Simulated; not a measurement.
# MoS₂ under strain: 97Mo nuclear quadrupole resonance

Cell: a structure deposited in the COD, relaxed with PBE at fixed cell and then changed (z stretched by 3 %, ions relaxed).

```
CELL_PARAMETERS angstrom
1.58150 0.91308 6.30703
-1.58150 0.91308 6.30703
0.00000 -1.82616 6.30703
ATOMIC_POSITIONS crystal
Mo 0.00000 0.00000 0.00000
S 0.25062 0.25062 0.25062
S 0.41608 0.41608 0.41608
```

Sites (sets of like atoms) are named by element and the number of their first atom in this list.

Level of theory: DFT, PBE, plane waves and PAW, scalar-relativistic, collinear spin, 420 eV cutoff, Γ-centred 16×16×16 k-points, Fermi–Dirac smearing 0.02 eV. Start moments as typed (μB): 2 on each Mo, none on the rest.

97Mo: I = 5/2, Q = 255.0 mb (year-2017 value). Static lattice, zero field.

Q: The simulated lines lie at 6.80, 13.6 MHz. What are |C_Q|, η and |V_zz| at Mo?

A: For I = 5/2 and η = 0 the lines are 3|C_Q|/20 and twice that; η pulls their ratio below 2. Here |C_Q| = 45.4 MHz, η = 0.00 and |V_zz| = 7.36 × 10²¹ V/m². The calculation gives V_zz negative; the lines don't show the sign. The site has 6 S at 2.41 Å.

An axis of threefold or higher order runs through Mo, so V_zz lies along it and η is zero.

Without spin–orbit coupling (the program notes it for Mo) the gradients can shift by some per cent, and by up to a factor of two, as the program warns. The start moments die out, and the run ends without spin.

The relaxation (4 steps) took 4.4 min of wall time (4.3 min of CPU time) and 1.3 GiB at its peak, on 1 thread of Intel Xeon Platinum 8488C (Sapphire Rapids) (x86_64; 16 cores open to the job, memory cap 3.0 GiB, no GPU), a shared host with a load of 0.3 a core.
